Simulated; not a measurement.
Start of a relaxation of Cd5HgO6:

```cif
data_structure
_symmetry_space_group_name_H-M 'P 1'
_symmetry_Int_Tables_number 1
_cell_length_a 8.0965
_cell_length_b 8.0965
_cell_length_c 5.1207
_cell_angle_alpha 90.000
_cell_angle_beta 90.000
_cell_angle_gamma 143.130
_cell_volume 201.41
loop_
_atom_site_label
_atom_site_type_symbol
_atom_site_fract_x
_atom_site_fract_y
_atom_site_fract_z
_atom_site_occupancy
Cd1 Cd 0.83333 0.16667 0.00000 1
Cd2 Cd 0.16667 0.83333 0.00000 1
Cd3 Cd 0.50000 0.50000 0.00000 1
Cd4 Cd 0.33333 0.66667 0.50000 1
Cd5 Cd 0.66667 0.33333 0.50000 1
Hg1 Hg 0.00000 0.00000 0.50000 1
O1 O 0.16667 0.83333 0.50000 1
O2 O 0.50000 0.50000 0.50000 1
O3 O 0.83333 0.16667 0.50000 1
O4 O 0.66667 0.33333 0.00000 1
O5 O 0.00000 0.00000 0.00000 1
O6 O 0.33333 0.66667 0.00000 1
```

The calculation used DFT PBE, scalar-relativistic, plane waves, PAW. Cutoff 420 eV, Gaussian smearing, Γ-centred meshes. Cell and atoms relax first on a coarse mesh and then on a finer one. In between, the cell is made exact in the group found at 0.06 Å. In metals the finer mesh still leaves noise of several meV/atom or more. The steps can't lower the symmetry of their start. No spin polarisation.

A guess keeps its type if space group and coordination stay and the shape of the cell changes little (axis ratios within about 15 %, angles within 6°); the volume may change.

Question: Does this structure survive the relaxation?

Answer: It keeps its type. The symmetry stays Cmmm (No. 65). The volume per atom shrinks by 17.9 %, from 16.8 to 13.8 Å³. The shortest distance goes from 2.56 Å (Cd–O and Hg–O) to 2.35 Å (Cd–O). Counting neighbours within 15 % of an atom's shortest distance, the start has Cd 6, Hg 6, O 6 and the end Cd 6, Hg 6, O 6.

The zero of energy is the elements' standard structures at the same level (O₂ as a molecule); no fitted shifts are applied. The references include crystalline Hg.

Question: At what energy does it end?

Answer: −0.86 eV/atom. A negative formation energy is needed for stability but isn't enough: competing phases decide.

The last run used an 8×8×8 mesh for its 12-atom cell and Gaussian smearing of 0.10 eV. Spin–orbit coupling, which can matter for Hg, is left out. A structure relaxed within its symmetry needn't be a true minimum.

Wall-clock times with 12 atoms in the input, where recorded: PBE single point, 48 s; PBE cell relaxation (2 runs), 5.6 to 17 min each. They ran on one thread of Intel Xeon at 2.5 GHz (Skylake/Cascade Lake). Launch command: `dft run input.yaml --threads 1 --pin off --max-ram 2560MiB --backend cpu --events-out ev --progress --plain --runs-dir out`. The times give a sense of scale, and aren't a controlled comparison. The hosts were shared, and the program was a development build.
